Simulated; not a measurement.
## Stability checks on a candidate for Cd2SeS

It was reached by relaxing an invented guess, and it needn't be the stable form of this composition.

Level of theory: DFT PBE, scalar-relativistic, plane waves, PAW. Plane waves to 420 eV, a 6×6×6 mesh through Γ for the 4-atom cell and 0.02 eV Gaussian smearing; no spin polarisation.

```cif
data_structure
_symmetry_space_group_name_H-M 'R3m:H'
_symmetry_Int_Tables_number 160
_cell_length_a 4.2839
_cell_length_b 4.2839
_cell_length_c 21.0151
_cell_angle_alpha 90.000
_cell_angle_beta 90.000
_cell_angle_gamma 120.000
_cell_volume 334.00
loop_
_atom_site_label
_atom_site_type_symbol
_atom_site_symmetry_multiplicity
_atom_site_Wyckoff_symbol
_atom_site_fract_x
_atom_site_fract_y
_atom_site_fract_z
_atom_site_occupancy
Cd1 Cd 3 a 0.66667 0.33333 0.32997 1
Cd2 Cd 3 a 0.33333 0.66667 0.17022 1
Se1 Se 3 a 0.00000 0.00000 0.12420 1
S1 S 3 a 0.33333 0.66667 0.29228 1
```

Energies over the elements count from the elements' standard structures at the same level, with no fitted energy shifts.

Task: These tests were run: energy against the elements; random kick, then relaxation without symmetry; phonons on a 2×2×2 q mesh. What do they show?

Result:

```tsv
test	result
energy against the elements	−0.637 eV/atom
random kick, then relaxation without symmetry	returns
phonons on a 2×2×2 q mesh	no imaginary mode on the mesh
```

It fails none of these tests. Whether a mixture of other phases lies lower isn't tested here.

The reference forms of S and Se are held partly by dispersion forces, which this level lacks. The kick test ran on a coarse mesh. The run for the phonons used a 6×6×6 k mesh.

Wall-clock times, where recorded: PBE single point (4 atoms), 4.8 s; PBE cell relaxation (2 runs, 4 atoms), 20 to 21 s each; PBE phonon run, 18 min. They ran on one thread of Intel Xeon 6975P-C (Granite Rapids). Launch command: `dft run input.yaml --threads 1 --pin off --max-ram 2560MiB --backend cpu --events-out ev --progress --plain --runs-dir out`. This isn't a like-for-like benchmark. The hosts were shared, and the program was a development build.
